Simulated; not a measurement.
# The perfect armchair graphene nanoribbon (N = 10, H edges)

Wanted: the relaxed geometry and the bands of the armchair graphene nanoribbon (N = 10, H edges).

Calculated with an electronic-structure code; DFT PBE, plane waves, PAW; relaxation of a wire's period, in the first sound run; inputs show where later runs differ.

### Step 1. The structure

The cell holds 24 atoms: 20 C and 4 H. Its edges and angles: a = 19.921 Å, b = 7.000 Å, c = 4.260 Å, α = 90.0°, β = 90.0°, γ = 90.0°. Vacuum lies along a and b. The structure's axis is c.

### Step 2. Relaxation of atoms and period

Band widths follow the bond lengths, so the wire is relaxed first. The atoms and the third cell vector are free; the box across stays fixed as vacuum. A Fermi-Dirac smearing is set since the result may be a metal. The pressure printed is a third of the stress's trace over the whole box, vacuum included; only the stress along the axis is relaxed.

input.yaml

```yaml
crystal:
  lattice:
    - [19.921, 0.0, 0.0]
    - [0.0, 7.0, 0.0]
    - [0.0, 0.0, 4.26]
  atoms:
    - { symbol: C, position: [0.222210089, 0.5, 0.0] }
    - { symbol: C, position: [0.345673376, 0.5, 0.0] }
    - { symbol: C, position: [0.469136664, 0.5, 0.0] }
    - { symbol: C, position: [0.592599951, 0.5, 0.0] }
    - { symbol: C, position: [0.716063238, 0.5, 0.0] }
    - { symbol: C, position: [0.222210089, 0.5, 0.333333333] }
    - { symbol: C, position: [0.345673376, 0.5, 0.333333333] }
    - { symbol: C, position: [0.469136664, 0.5, 0.333333333] }
    - { symbol: C, position: [0.592599951, 0.5, 0.333333333] }
    - { symbol: C, position: [0.716063238, 0.5, 0.333333333] }
    - { symbol: H, position: [0.82431098, 0.5, 0.374413146] }
    - { symbol: H, position: [0.175693991, 0.5, 0.458920188] }
    - { symbol: C, position: [0.283941733, 0.5, 0.5] }
    - { symbol: C, position: [0.40740502, 0.5, 0.5] }
    - { symbol: C, position: [0.530868307, 0.5, 0.5] }
    - { symbol: C, position: [0.654331595, 0.5, 0.5] }
    - { symbol: C, position: [0.777794882, 0.5, 0.5] }
    - { symbol: C, position: [0.283941733, 0.5, 0.833333333] }
    - { symbol: C, position: [0.40740502, 0.5, 0.833333333] }
    - { symbol: C, position: [0.530868307, 0.5, 0.833333333] }
    - { symbol: C, position: [0.654331595, 0.5, 0.833333333] }
    - { symbol: C, position: [0.777794882, 0.5, 0.833333333] }
    - { symbol: H, position: [0.175693991, 0.5, 0.874413146] }
    - { symbol: H, position: [0.82431098, 0.5, 0.958920188] }
kpoints:
  mp_grid: { grid: [1, 1, 19] }
scf:
  occupations: { method: fermi_dirac, width: 0.05 }
hamiltonian:
  xc: pbe
relax:
  cell: { fix: [a, b, alpha, beta, gamma] }
  max_steps: 60
```

On the command line:

```bash
$ dft run input.yaml --threads 8 --pin off --max-ram 16384MiB --backend cpu --events-out ev --progress --plain --runs-dir out
```

Numbers of over 12 decimals in the logs are rounded to 6 here.

What it wrote:

```text
Engine: dft, aarch64-unknown-linux-gnu
Pseudopotentials: kind: paw
Pseudopotential: C, paw, valence charge 4, recommended cutoff 420 eV (normal), C.paw
Pseudopotential: H, paw, valence charge 1, recommended cutoff 420 eV (normal), H.paw
Functional definition: PBE
  parameter kappa = 0.804
  parameter beta = 0.066725
  exchange = pbe_x(kappa = kappa, mu = beta*pi^2/3)
  correlation = pbe_c(beta = beta)
Crystal: 24 atoms, lattice volume = 594.044 Å³
Basis set: ecut = 420 eV, 11599 PW (Γ), exchange–correlation on 270×96×60 points (8 copies of the dense FFT grid, shifted against one another)
Bands: 66, of which v1, the nominal top of the filled ones, is band 42 counted from 1 (41 counted from 0)
Symmetry: 8 space group operations
Space group: Pmma (ITA 51), of the structure as read, at distance tolerance 8.4e-5 Å
k-points: 10 of 19
Non-local potential: C, projectors of the file, l = 0: 2, l = 1: 2, l = 2: 1
Non-local potential: H, projectors of the file, l = 0: 2, l = 1: 1
PAW form: soft (Blöchl's): semilocal exchange-correlation on the pseudo side does not see the compensation charge
PAW one-centre angular grid: C, 110 points (default); XC on 64 Gauss nodes
PAW one-centre angular grid: H, 110 points (default); XC on 64 Gauss nodes
Initial density: superposition of atomic densities (neutral atoms: chi_scale 0, normalization atom), corrected by the library's trained network
Initial wavefunctions: pseudopotential atomic-orbital guess
Functional: x = pbe(κ = 0.804, μ = 0.219515), c = pbe(β = 0.066725)
SCF iter   1: F=—  HF=-5081.865461 eV  |F-HF|=—  |Δ(HF+E_count)|=         —  Δρ=2.54e-3  dr2=1.33e-1  ethr=1.77e-3  ⟨swp⟩=10.4  Hψ=4047  notcnv=0  defer=113
preconditioner: auto → Resta (q_TF=auto, 1.969 Å⁻¹)  ε∞=2.0  [insulator: Δε(μ)=1.070 eV  Ē_g=14.287 eV  σ=0.050 eV  W_gap=1.00  n_scr=90 (ndim 8)  ℏωp=14.0 eV  f_vac=0.606  D(μ)=0.00/eV (n_scr^D=0)  ε∞_Penn≈2.0  vacuum switching on, ρ_ref=1.5e-2 e/Å³]
SCF iter   2: F=—  HF=-5081.845464 eV  |F-HF|=—  |Δ(HF+E_count)|=   2.00e-2  Δρ=2.05e-3  dr2=6.22e-2  ethr=1.58e-4  ⟨swp⟩=2.3  Hψ=1057  notcnv=0  defer=157
SCF iter   3: F=—  HF=-5081.836407 eV  |F-HF|=—  |Δ(HF+E_count)|=   9.06e-3  Δρ=9.77e-4  dr2=8.71e-3  ethr=7.41e-5  ⟨swp⟩=2.0  Hψ=801  notcnv=0  defer=157
SCF iter   4: F=—  HF=-5081.836001 eV  |F-HF|=—  |Δ(HF+E_count)|=   4.06e-4  Δρ=3.85e-4  dr2=1.10e-3  ethr=1.04e-5  ⟨swp⟩=2.1  Hψ=898  notcnv=0  defer=157
SCF iter   5: F=—  HF=-5081.836733 eV  |F-HF|=—  |Δ(HF+E_count)|=   7.32e-4  Δρ=1.12e-4  dr2=5.79e-5  ethr=1.31e-6  ⟨swp⟩=2.7  Hψ=916  notcnv=0  defer=157
SCF iter   6: F=—  HF=-5081.837017 eV  |F-HF|=—  |Δ(HF+E_count)|=   2.84e-4  Δρ=3.57e-5  dr2=6.26e-6  ethr=6.89e-8  ⟨swp⟩=2.3  Hψ=1099  notcnv=0  defer=157
SCF iter   7: F=—  HF=-5081.837019 eV  |F-HF|=—  |Δ(HF+E_count)|=   2.04e-6  Δρ=9.09e-6  dr2=6.05e-7  ethr=7.45e-9  ⟨swp⟩=2.3  Hψ=862  notcnv=0  defer=157
SCF iter   8: F=-5081.837019 eV  HF=-5081.837019 eV  |F-HF|=1.75e-7  |Δ(HF+E_count)|=   5.37e-9  Δρ=3.24e-6  dr2=3.79e-8  ethr=1.19e-10  ⟨swp⟩=5.0  Hψ=2184  notcnv=0
SCF 1 converged in 8 iterations: F = -5081.837019 eV  dr2 = 3.79e-8
  greatest PAW one-centre occupation: 0.674 electrons in one spin orbital (limit 2), on the C atom at site 20 (counted from 0), in its partial waves of l = 0
relax step   1: F+E_penalty+E_count = -5081.83701938 eV  Δ(F+E_penalty+E_count) = +0.000e0 eV  max|allowed force component| = 2.416e0 eV/Å  Δτ_max = 0.0000 Å  P = +0.598 GPa  Ω = 594.044 Å³  fix = [a, b, alpha, beta, gamma]  reactions: a +0.673, b +0.109 GPa  (8 SCF iters, dr2 threshold 1.00e-7 eV, accepted)
Crystal: 24 atoms, lattice volume = 597.691 Å³
Basis set: ecut = 420 eV, 11719 PW (Γ), exchange–correlation on 270×96×60 points (8 copies of the dense FFT grid, shifted against one another)
Initial density: handed on by an earlier stage of this run
Initial wavefunctions: those handed on with the density
iter 1 solved again at ethr=9.57e-5 eV; its pass at ethr=3.10e-3 eV (dr2=8.04e-2 eV) is discarded
SCF iter   1: F=—  HF=-5082.056776 eV  |F-HF|=—  |Δ(HF+E_count)|=         —  Δρ=4.22e-3  dr2=8.35e-2  ethr=9.57e-5  ⟨swp⟩=5.7  Hψ=2838  notcnv=0
preconditioner: auto → Resta (q_TF=auto, 1.967 Å⁻¹)  ε∞=2.0  [insulator: Δε(μ)=1.094 eV  Ē_g=13.987 eV  σ=0.050 eV  W_gap=1.00  n_scr=90 (ndim 8)  ℏωp=13.9 eV  f_vac=0.609  D(μ)=0.00/eV (n_scr^D=0)  ε∞_Penn≈2.0  vacuum switching on, ρ_ref=1.4e-2 e/Å³]
SCF iter   2: F=—  HF=-5082.038123 eV  |F-HF|=—  |Δ(HF+E_count)|=   1.87e-2  Δρ=1.78e-3  dr2=1.70e-2  ethr=9.57e-5  ⟨swp⟩=3.1  Hψ=1200  notcnv=0
SCF iter   3: F=—  HF=-5082.036875 eV  |F-HF|=—  |Δ(HF+E_count)|=   1.25e-3  Δρ=8.94e-4  dr2=8.03e-3  ethr=2.02e-5  ⟨swp⟩=2.9  Hψ=1112  notcnv=0  defer=2
SCF iter   4: F=—  HF=-5082.035852 eV  |F-HF|=—  |Δ(HF+E_count)|=   1.02e-3  Δρ=3.18e-4  dr2=5.58e-4  ethr=9.56e-6  ⟨swp⟩=2.0  Hψ=832  notcnv=0  defer=2
SCF iter   5: F=—  HF=-5082.036083 eV  |F-HF|=—  |Δ(HF+E_count)|=   2.31e-4  Δρ=1.04e-4  dr2=3.78e-5  ethr=6.64e-7  ⟨swp⟩=2.0  Hψ=851  notcnv=0  defer=2
SCF iter   6: F=—  HF=-5082.036094 eV  |F-HF|=—  |Δ(HF+E_count)|=   1.15e-5  Δρ=2.34e-5  dr2=2.56e-6  ethr=4.50e-8  ⟨swp⟩=2.3  Hψ=971  notcnv=0  defer=2
SCF iter   7: F=-5082.036095 eV  HF=-5082.036095 eV  |F-HF|=1.35e-7  |Δ(HF+E_count)|=   1.11e-6  Δρ=6.57e-6  dr2=3.42e-7  ethr=2.86e-9  ⟨swp⟩=4.0  Hψ=1904  notcnv=0
SCF 2 converged in 7 iterations: F = -5082.036095 eV  dr2 = 3.42e-7
  greatest PAW one-centre occupation: 0.676 electrons in one spin orbital (limit 2), on the C atom at site 21 (counted from 0), in its partial waves of l = 0
relax step   2: F+E_penalty+E_count = -5082.03609495 eV  Δ(F+E_penalty+E_count) = -1.991e-1 eV  max|allowed force component| = 7.421e-1 eV/Å  Δτ_max = 0.0451 Å  P = +0.182 GPa  Ω = 597.691 Å³  energy of the carried Pulay correction = -3.971e-3 eV  fix = [a, b, alpha, beta, gamma]  reactions: a +0.381, b +0.101 GPa  (7 SCF iters, dr2 threshold 2.40e-6 eV, accepted)
Crystal: 24 atoms, lattice volume = 598.284 Å³
Basis set: ecut = 420 eV, 11735 PW (Γ), exchange–correlation on 270×96×60 points (8 copies of the dense FFT grid, shifted against one another)
iter 1 solved again at ethr=1.46e-5 eV; its pass at ethr=3.10e-3 eV (dr2=1.23e-2 eV) is discarded
SCF iter   1: F=—  HF=-5082.056392 eV  |F-HF|=—  |Δ(HF+E_count)|=         —  Δρ=1.71e-3  dr2=1.26e-2  ethr=1.46e-5  ⟨swp⟩=2.7  Hψ=2543  notcnv=0
preconditioner: auto → Resta (q_TF=auto, 1.967 Å⁻¹)  ε∞=2.0  [insulator: Δε(μ)=1.133 eV  Ē_g=13.989 eV  σ=0.050 eV  W_gap=1.00  n_scr=90 (ndim 8)  ℏωp=13.9 eV  f_vac=0.608  D(μ)=0.00/eV (n_scr^D=0)  ε∞_Penn≈2.0  vacuum switching on, ρ_ref=1.4e-2 e/Å³]
[...]
relax step   5: F+E_penalty+E_count = -5082.05336176 eV  Δ(F+E_penalty+E_count) = -2.338e-5 eV  max|allowed force component| = 1.337e-2 eV/Å  Δτ_max = 0.0019 Å  P = +0.042 GPa  Ω = 598.390 Å³  energy of the carried Pulay correction = -4.728e-3 eV  fix = [a, b, alpha, beta, gamma]  (6 SCF iters, dr2 threshold 7.03e-9 eV, rejected (line search))
[...]
relax step   6: F+E_penalty+E_count = -5082.05338304 eV  Δ(F+E_penalty+E_count) = -4.466e-5 eV  max|allowed force component| = 6.207e-4 eV/Å  Δτ_max = 0.0008 Å  P = +0.035 GPa  Ω = 598.393 Å³  energy of the carried Pulay correction = -4.732e-3 eV  fix = [a, b, alpha, beta, gamma]  reactions: a +0.003, b +0.100 GPa  (7 SCF iters, accepted)
Initial wavefunctions: pseudopotential atomic-orbital guess (no wavefunctions were taken with the density)
iter 1 solved again at ethr=3.91e-7 eV; its pass at ethr=3.10e-3 eV (dr2=3.29e-4 eV) is discarded
SCF iter   1: F=—  HF=-5082.056973 eV  |F-HF|=—  |Δ(HF+E_count)|=         —  Δρ=4.42e-5  dr2=8.01e-7  ethr=3.91e-7  ⟨swp⟩=13.1  Hψ=7845  notcnv=0  defer=12
preconditioner: auto → Resta (q_TF=auto, 1.967 Å⁻¹)  ε∞=2.0  [insulator: Δε(μ)=1.122 eV  Ē_g=14.001 eV  σ=0.050 eV  W_gap=1.00  n_scr=90 (ndim 8)  ℏωp=13.9 eV  f_vac=0.608  D(μ)=0.00/eV (n_scr^D=0)  ε∞_Penn≈2.0  vacuum switching on, ρ_ref=1.4e-2 e/Å³]
SCF iter   2: F=—  HF=-5082.057734 eV  |F-HF|=—  |Δ(HF+E_count)|=   7.61e-4  Δρ=2.23e-5  dr2=1.98e-7  ethr=9.54e-10  ⟨swp⟩=3.0  Hψ=1314  notcnv=0  defer=12
SCF iter   3: F=—  HF=-5082.058001 eV  |F-HF|=—  |Δ(HF+E_count)|=   2.68e-4  Δρ=2.57e-6  dr2=1.55e-8  ethr=2.36e-10  ⟨swp⟩=2.4  Hψ=973  notcnv=0  defer=12
SCF iter   4: F=—  HF=-5082.058007 eV  |F-HF|=—  |Δ(HF+E_count)|=   5.13e-6  Δρ=5.53e-7  dr2=2.43e-9  ethr=1.85e-11  ⟨swp⟩=2.3  Hψ=872  notcnv=0  defer=12
SCF iter   5: F=—  HF=-5082.058007 eV  |F-HF|=—  |Δ(HF+E_count)|=   6.62e-9  Δρ=3.27e-7  dr2=1.73e-9  ethr=2.89e-12  ⟨swp⟩=3.0  Hψ=1140  notcnv=0  defer=12
SCF iter   6: F=-5082.058007 eV  HF=-5082.058007 eV  |F-HF|=3.00e-11  |Δ(HF+E_count)|=  7.67e-10  Δρ=8.94e-8  dr2=1.26e-10  ethr=1.00e-12  ⟨swp⟩=3.8  Hψ=2147  notcnv=0
SCF 7 converged in 6 iterations: F = -5082.058007 eV  dr2 = 1.26e-10
  greatest PAW one-centre occupation: 0.678 electrons in one spin orbital (limit 2), on the C atom at site 16 (counted from 0), in its partial waves of l = 0
relax step   7: F+E_penalty+E_count = -5082.05800652 eV  Δ(F+E_penalty+E_count) = -4.623e-3 eV  max|allowed force component| = 8.593e-4 eV/Å  Δτ_max = 0.0000 Å  P = +0.045 GPa  Ω = 598.393 Å³  fix = [a, b, alpha, beta, gamma]  reactions: a -0.001, b +0.122 GPa  stress off target by 1.27e-2 GPa on what of the cell is left free  SCF on the basis re-selected at this cell (its energy is not comparable with the rows above)  (6 SCF iters)
basis re-selected at this cell: Δ(F+E_penalty+E_count) = -4.623e-3 eV, ΔP = +0.010 GPa vs the last step (what re-selecting the basis moved, of the pressure what is left beyond the Pulay correction that the steps carried, after the strain that the cell walked since its last selection, with what the two solves' SCF thresholds leave and, on support functions, any second-order correction that the steps lacked; it is no m [...]
SCF converged after 6 iterations
Free energy (F): -5082.058007 eV
Harris-Foulkes:  -5082.058007 eV  (|F-HF|=3.00e-11)
Internal energy: -5082.058004 eV  (E = F + TS)
E sigma→0 (E₀):  -5082.058005 eV
Entropy (-TS):   -0.000002 eV (-0.000 meV/atom)
Fermi energy:    -0.553827 eV
--- Per-component energies (eV) ---
  E_band       = -797.557669
  E_kinetic    = 1868.679531
  E_local      = -17641.281664  (includes V_loc(G=0)·N_el)
  E_nonlocal   = 552.977294
  E_hartree    = 7896.442055
  E_xc         = -994.087313
  E_vxc        = -1232.131292  (∫ρ·V_xc dr)
  E_paw        = -1989.000003  (= ΣΔE_a)
  E_vpaw       = -138.681301  (= ΣTr[D̂ρ^β])
  E_aug_tail   = -0.005404  (compensation charges beyond the density's cutoff)
  E_ewald      = 5224.217499
  E_smearing   = -0.000002  (= −TS)
  E_closure    = 0.000000  (closes the sum)
  Σ components = -5082.058007   (vs F -5082.058007, Δ=0.00e0)
--- Forces (eV/Å), atoms counted from 1 ---
  atom   1  C     -0.00021990    -0.00000000    -0.00071771
  atom   2  C      0.00060904     0.00000000    -0.00085926
  atom   3  C      0.00006601     0.00000000    -0.00042356
  atom   4  C     -0.00003626    -0.00000000    -0.00041852
  atom   5  C      0.00023862     0.00000000    -0.00013267
  atom   6  C     -0.00021990    -0.00000000     0.00071771
  atom   7  C      0.00060904     0.00000000     0.00085926
  atom   8  C      0.00006601     0.00000000     0.00042356
  atom   9  C     -0.00003626    -0.00000000     0.00041852
  atom  10  C      0.00023862     0.00000000     0.00013267
  atom  11  H     -0.00022266    -0.00000000     0.00002645
  atom  12  H      0.00022266     0.00000000    -0.00002645
  atom  13  C     -0.00023862    -0.00000000    -0.00013267
  atom  14  C      0.00003626     0.00000000    -0.00041852
  atom  15  C     -0.00006601    -0.00000000    -0.00042356
  atom  16  C     -0.00060904    -0.00000000    -0.00085926
  atom  17  C      0.00021990     0.00000000    -0.00071771
  atom  18  C     -0.00023862    -0.00000000     0.00013267
  atom  19  C      0.00003626     0.00000000     0.00041852
  atom  20  C     -0.00006601    -0.00000000     0.00042356
  atom  21  C     -0.00060904    -0.00000000     0.00085926
  atom  22  C      0.00021990     0.00000000     0.00071771
  atom  23  H      0.00022266     0.00000000     0.00002645
  atom  24  H     -0.00022266    -0.00000000    -0.00002645
  max |Σ_I F_I| component: 6.51e-19 eV/Å
--- Stress (GPa, compression-positive) ---
       -0.001117       0.000000       0.000000
        0.000000       0.122411      -0.000000
        0.000000      -0.000000       0.012653
  P = ⅓ Tr σ = 0.0446 GPa (0.446 kbar)
--- Relaxed structure (6 steps of the walk, 5 accepted, 1 SCFs on fresh bases) ---
  F+E_penalty+E_count = -5082.05800652 eV   max|allowed force component| = 8.593e-4 eV/Å   (the final SCF, on the basis selected at the relaxed cell)
  cell:  # Å, volume = 598.3929 Å³
    - [19.921, 0, 0]
    - [0, 7.0, 0]
    - [0, 0, 4.291185]
  atoms:
    - { symbol: C, position: [0.222885, 0.500000, 0.00706597] }
    - { symbol: C, position: [0.345131, 0.500000, -0.000175273] }
    - { symbol: C, position: [0.469142, 0.500000, -0.000165722] }
    - { symbol: C, position: [0.592747, 0.500000, 0.000926778] }
    - { symbol: C, position: [0.716606, 0.500000, -0.000987787] }
    - { symbol: C, position: [0.222885, 0.500000, 0.326267] }
    - { symbol: C, position: [0.345131, 0.500000, 0.333509] }
    - { symbol: C, position: [0.469142, 0.500000, 0.333499] }
    - { symbol: C, position: [0.592747, 0.500000, 0.332407] }
    - { symbol: C, position: [0.716606, 0.500000, 0.334321] }
    - { symbol: H, position: [0.825191, 0.500000, 0.387040] }
    - { symbol: H, position: [0.174809, 0.500000, 0.446293] }
    - { symbol: C, position: [0.283394, 0.500000, 0.499012] }
    - { symbol: C, position: [0.407253, 0.500000, 0.500927] }
    - { symbol: C, position: [0.530858, 0.500000, 0.499834] }
    - { symbol: C, position: [0.654869, 0.500000, 0.499825] }
    - { symbol: C, position: [0.777115, 0.500000, 0.507066] }
    - { symbol: C, position: [0.283394, 0.500000, 0.834321] }
    - { symbol: C, position: [0.407253, 0.500000, 0.832407] }
    - { symbol: C, position: [0.530858, 0.500000, 0.833499] }
    - { symbol: C, position: [0.654869, 0.500000, 0.833509] }
    - { symbol: C, position: [0.777115, 0.500000, 0.826267] }
    - { symbol: H, position: [0.174809, 0.500000, 0.887040] }
    - { symbol: H, position: [0.825191, 0.500000, 0.946293] }
```

The job ended after 19 s (8 threads of Arm Neoverse V2, shared host; peak memory 2.1 GiB; 2.3 min of CPU time).

Step by step:

```tsv
step	energy less that of the first step (eV)	largest force component (eV/Å)	pressure (GPa)	volume (Å³)
1	0.0000	2.4160	0.60	594.04
2	-0.1991	0.7421	0.18	597.69
3	-0.2162	0.0601	0.07	598.28
4	-0.2163	0.0106	0.03	598.42
5	-0.2163	0.0134	0.04	598.39
6	-0.2164	0.0006	0.03	598.39
7*	-0.2210	0.0009	0.04	598.39
```

Relaxation steps marked * repeat the geometry before them on a plane-wave basis chosen anew for their cell, so energy and pressure can jump there. Relaxation step 5 was tried and not accepted.

The run keeps the 8 symmetry operations that it works with, so distortions that break them were not tested.

```tsv
cell as run	before	after	change
c (Å)	4.260	4.291	+0.7 %
```

The atoms that moved most (Å, along periodic axes as changes of fractional coordinates times the final cell, across vacuum about the mean position):

```tsv
atom	dx	dy	dz	length
H12	-0.018	0.000	-0.054	0.057
H24	0.018	0.000	-0.054	0.057
H11	0.018	0.000	0.054	0.057
H23	-0.018	0.000	0.054	0.057
C17	-0.013	0.000	0.030	0.033
C1	0.013	0.000	0.030	0.033
C22	-0.013	0.000	-0.030	0.033
C6	0.013	0.000	-0.030	0.033
```

This step gave:

* cell length along the wire: 4.291 Å

The cell's length comes to 4.291 Å with spin left out.

[end of part 1 of 4]

[Logs are printed without paths, hosts, clocks, repeated set-up lines and the standing remarks that a program may print on its own settings, such as how far it seeks lower states.]

[Hosts, paths, dates, database ids (printed as entryN), source tags and the programs' standing remarks are cut or masked in the printed files.]
